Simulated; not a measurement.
Theory: DFT PBE, scalar-relativistic, plane waves, PAW. All cells share a 420 eV cutoff and Γ-centred k meshes spaced at most about 0.3 Å⁻¹ (about 0.25 or finer for metals, 2π included). Collinear spin in cells that started with moments and kept them past the coarse steps, no spin elsewhere.

Temperature and zero-point effects are left out. All come from trial cells, and lower structures may exist.

Question: These unrelaxed guesses for Ti3NO2 are each relaxed within their symmetry. Order them by the energy at which they end, lowest first.
A.

```
Ti N O
1.0
     3.22580    0.00000    0.00000
    -1.61290    2.79363    0.00000
     0.00000    0.00000    7.90157
Ti N O
3 1 2
Direct
  0.33333 0.66667 0.66667
  0.66667 0.33333 0.33333
  0.00000 0.00000 0.00000
  0.00000 0.00000 0.50000
  0.33333 0.66667 0.16667
  0.66667 0.33333 0.83333
```

B.

```
Ti N O
1.0
     2.94944    0.00000    0.00000
    -1.47472    2.55429    0.00000
     0.00000    0.00000    9.45172
Ti N O
3 1 2
Cartesian
  1.4747 0.8514 0.0000
  1.4747 0.8514 3.1506
  1.4747 0.8514 6.3011
  0.0000 0.0000 4.7259
  0.0000 0.0000 1.5753
  0.0000 0.0000 7.8764
```

Answer: A (ends in P-3m1, 0 meV/atom), B (ends in P-6m2, 27 meV/atom).

In P-3m1 an odd number of electrons in the primitive cell allows no gap without spin; a larger cell or a magnetic state could open one. Cells relaxed within their symmetry can be saddle points. Some types were kept out of the candidates beforehand, so the set may lack a known form.

Timing: of two of the runs behind this (PBE cell relaxation; inputs of 6 atoms), the shorter took 2.4 min of wall time and the longer 10 min, on one thread of Intel Xeon at 2.5 GHz (Skylake/Cascade Lake). Launch command: `dft run input.yaml --threads 1 --pin off --max-ram 2560MiB --backend cpu --events-out ev --progress --plain --runs-dir out`. The hosts were shared, so the times are rough. The program was a development build.
